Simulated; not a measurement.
```cif
data_structure
_symmetry_space_group_name_H-M 'P 1'
_symmetry_Int_Tables_number 1
_cell_length_a 3.8826
_cell_length_b 3.8826
_cell_length_c 3.8826
_cell_angle_alpha 60.000
_cell_angle_beta 60.000
_cell_angle_gamma 60.000
_cell_volume 41.39
loop_
_atom_site_label
_atom_site_type_symbol
_atom_site_fract_x
_atom_site_fract_y
_atom_site_fract_z
_atom_site_occupancy
Ca1 Ca 0.00000 0.00000 0.00000 1
S1 S 0.50000 0.50000 0.50000 1
```

```yaml
orbitals: PBE
datasets: hard PAW set made for 700 eV
k_mesh: 4×4×4
empty_bands: 109
response_cutoff: 200 eV
wave_cutoff: 700 eV
frequencies: contour deformation
q_→_0_term: the completed-sum build's own treatment
band_sums: completed
```

Program: an electronic-structure code. The Kohn-Sham gap (from Γ to k = (0, -0.5, -0.5)) is 2.06 eV and the electronic dielectric constant on this mesh 5.5.

Problem. Estimate the linearised G0W0 gap between these edges.

Solution. 3.83 eV, a change of +1.76 eV. The valence edge moves by -1.34 eV (Z = 0.77) and the conduction edge by +0.43 eV (Z = 0.80).

This ran on a trial build of the method. The cell is a model at fixed atoms and needn't be the relaxed known crystal. Points k are given in fractions of the reciprocal vectors. The mesh is coarse, so these are values at the stated settings, not converged ones. The response is still cut, so the gap isn't quite at its basis limit. The build that completes the sums treats q → 0 its own way, which shifts gaps on a coarse mesh by up to tenths of an eV. The gap is read on the mesh, and the crystal's band edges can lie off it. Meshes this coarse can overestimate the dielectric constant by a tenth and more.
